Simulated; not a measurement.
All numbers below come from DFT PBE, scalar-relativistic, plane waves, PAW. All cells share a 420 eV cutoff and Γ-centred k meshes spaced at most about 0.3 Å⁻¹ (about 0.25 or finer for metals, 2π included). No spin polarisation.

Temperature and zero-point effects are left out.

Compare these two cells of Ge2As3, each relaxed at this level.

A.

```xyz
5
Lattice="4.8034 0.0000 0.0000 1.4704 4.9136 0.0000 2.3303 0.0249 5.1862" Properties=species:S:1:pos:R:3 pbc="T T T"
Ge    6.5014    3.4106    3.7020
Ge    3.4088    2.3148    2.1614
As    4.6578    2.3923    5.0589
As    4.8820    4.5686    2.1397
As    8.2626    4.5983    5.0897
```

B.

```xyz
5
Lattice="1.9183 1.1075 7.9788 -1.9183 1.1075 7.9788 0.0000 -2.2150 7.9788" Properties=species:S:1:pos:R:3 pbc="T T T"
Ge    0.0000    0.0000    9.5183
Ge    0.0000    0.0000   14.4182
As    0.0000    0.0000    0.0000
As    0.0000    0.0000    4.7437
As    0.0000    0.0000   19.1928
```

**Question.** Which is lower in energy, and by how much?

**Answer.** A is lower, by 31 meV/atom. A has space group P1 (No. 1), 24.5 Å³/atom and no gap on its mesh; B has the tetradymite type, space group R-3m (No. 166), 20.3 Å³/atom and no gap. Counting As atoms around Ge (those within 1.25 times the shortest such distance or 1.15 times the sum of covalent radii, 1.27 where that leaves under three; a plus sign parts nearer from farther groups; a slash parts the counts of unlike sites), A has Ge 3/3+1 and B has Ge 6. A holds Ge–Ge pairs (shortest 2.55 Å) and As–As units of three or more atoms (shortest 2.47 Å); in B the shortest Ge–Ge distance is 3.79 Å and the shortest As–As distance is 2.68 Å, near bonding range too. The lower one is the more open, so pressure narrows the difference. Even the lower one lies +0.09 eV/atom against the reference forms of the elements (uncorrected), so neither is stable at this level. Origin: A, invented, then shaken at random and relaxed again; B, invented.

In P1, R-3m an odd number of electrons in the primitive cell allows no gap without spin; a larger cell or a magnetic state could open one. Cells relaxed within their symmetry can be saddle points.
